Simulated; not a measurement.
Input file of a DFT run on LaH3 with the program:

```yaml
crystal:
  lattice:
    - [0.0, 2.8531510799, 2.8531510799]
    - [2.8531510799, 0.0, 2.8531510799]
    - [2.8531510799, 2.8531510799, 0.0]
  atoms:
    - { symbol: La, position: [0.0, 0.0, 0.0] }
    - { symbol: H, position: [0.5, 0.5, 0.5] }
    - { symbol: H, position: [0.25, 0.25, 0.25] }
    - { symbol: H, position: [0.75, 0.75, 0.75] }
basis:
  ecutwfc: 420
  ecutrho_ratio: 4
kpoints:
  mp_grid: { grid: [10, 10, 10] }
hamiltonian:
  xc: pbe
scf:
  occupations: { method: gaussian, width: 0.05 }
output:
  forces: true
  stress: true
  eigenvalues: true
```

Launched as:
```sh
dft run input.yaml --threads 2 --pin off --max-ram 2662MiB --backend cpu --events-out ev --progress --plain --runs-dir out
```

The start was a prototype's sites filled with these elements, not a measured cell.

What the program printed, in part:

```
Pseudopotentials: kind: paw
Pseudopotential: La, paw, valence charge 11, recommended cutoff 420 eV (normal), La.paw
Pseudopotential: H, paw, valence charge 1, recommended cutoff 420 eV (normal), H.paw
Crystal: 4 atoms, lattice volume = 46.452 Å³
Basis set: ecut = 420 eV, 893 PW (Γ), exchange–correlation on 54×54×54 points (8 copies of the dense FFT grid, shifted against one another)
Bands: 11, of which v1, the nominal top of the filled ones, is band 7 counted from 1 (6 counted from 0)
Symmetry: 48 space group operations
Space group: Fm-3m (ITA 225), of the structure as read, at distance tolerance 3.6e-5 Å
k-points: 47 of 1000
Initial density: superposition of atomic densities (neutral atoms: chi_scale 0, normalization atom), corrected by the library's trained network
Initial wavefunctions: pseudopotential atomic-orbital guess
Functional: x = pbe(κ = 0.804, μ = 0.21951), c = pbe(β = 0.06672)
```

SCF trace (energy estimate counted from the last row):
| iteration | ΔE (eV) | density residual (eV) |
| --- | --- | --- |
| 1 | 2.1e-04 | 2.46e-3 |
| 2 | 3.1e-04 | 1.41e-4 |
| 3 | 5.6e-05 | 2.20e-5 |
| 4 | -1.0e-06 | 4.25e-6 |
| 5 | 0.000 | 1.11e-8 |
| 6 | 0.000 | 3.37e-10 |

```
SCF 1 converged in 6 iterations: F = -6299.938436 eV  dr2 = 3.37e-10
SCF converged after 6 iterations
Free energy (F): -6299.938436 eV
E sigma→0 (E₀):  -6299.938375 eV
Entropy (-TS):   -0.000122 eV (-0.031 meV/atom)
Fermi energy:    9.962935 eV
--- Forces (eV/Å), atoms counted from 1 ---
  atom   1  La     0.00000000     0.00000000     0.00000000
  atom   2  H      0.00000000     0.00000000     0.00000000
  atom   3  H      0.00000000     0.00000000     0.00000000
  atom   4  H      0.00000000     0.00000000     0.00000000
--- Stress (GPa, compression-positive) ---
       -4.998381       0.000000       0.000000
        0.000000      -4.998381       0.000000
        0.000000       0.000000      -4.998381
  P = ⅓ Tr σ = -4.9984 GPa (-49.984 kbar)
--- Band table (eV; the first three rows and the last of 47) ---
  k-point 0: bands = ["-23.7975", "-7.0947", "-7.0947", "-7.0947", "1.9817", "6.8655", "10.0452", "10.1278", "10.1278", "10.1278", "10.7536"]
  k-point 1: bands = ["-23.7889", "-7.1920", "-7.1044", "-7.1044", "2.2008", "6.5510", "9.5360", "10.1864", "10.1864", "10.4865", "10.7487"]
  k-point 2: bands = ["-23.7663", "-7.4335", "-7.1296", "-7.1296", "2.7714", "5.9978", "8.7691", "10.2609", "10.2609", "10.7495", "10.7495"]
  k-point 46: bands = ["-23.6767", "-7.7631", "-7.5836", "-7.3917", "5.1016", "5.1882", "5.7293", "10.2424", "10.8372", "10.8567", "11.0694"]
```

In short (PBE): pressure -5.0 GPa, gap on the mesh zero (metallic).

Run time: 0.71 s on 2 threads of Arm Neoverse V2 (shared host), peak memory 0.32 GiB.

Spin–orbit coupling, which matters for such heavy elements, is left out.
